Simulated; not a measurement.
Computed with an electronic-structure code, DFT PBE, scalar-relativistic, plane waves, PAW. All cells share a 420 eV cutoff and Γ-centred k meshes spaced at most about 0.3 Å⁻¹ (about 0.25 or finer for metals, 2π included). No spin polarisation.

These are static total energies at zero pressure.

Two forms of TiMo₄ were relaxed alike.

A.

```
CELL_PARAMETERS angstrom
2.22896 1.28689 4.57867
-2.22896 1.28689 4.57867
0.00000 -2.57378 4.57867
ATOMIC_POSITIONS crystal
Ti 0.00000 0.00000 0.00000
Mo 0.20381 0.20381 0.20381
Mo 0.59830 0.59830 0.59830
Mo 0.79619 0.79619 0.79619
Mo 0.40170 0.40170 0.40170
```

B.

```
CELL_PARAMETERS angstrom
-1.57802 1.57802 7.92890
1.57802 -1.57802 7.92890
1.57802 1.57802 -7.92890
ATOMIC_POSITIONS crystal
Ti 0.00000 0.00000 0.00000
Mo 0.19808 0.19808 0.00000
Mo 0.80192 0.80192 0.00000
Mo 0.39691 0.39691 0.00000
Mo 0.60309 0.60309 0.00000
```

**Question.** Which form is favoured at zero pressure, and by what margin per atom?

**Answer.** A is lower, by 21 meV/atom. A has Ti and Mo ordered on bcc sites, space group R-3m (No. 166), 15.8 Å³/atom and no gap on its mesh; B has Ti and Mo ordered on bcc sites, space group I4/mmm (No. 139), 15.8 Å³/atom and no gap. Counting all near atoms (those within 1.25 times the shortest distance at each site; a plus sign parts nearer from farther groups), A and B both have Ti 8+6, Mo 8+6. Both come from invented guesses.

For metals, differences of a few meV/atom aren't resolved. Cells relaxed within their symmetry can be saddle points.
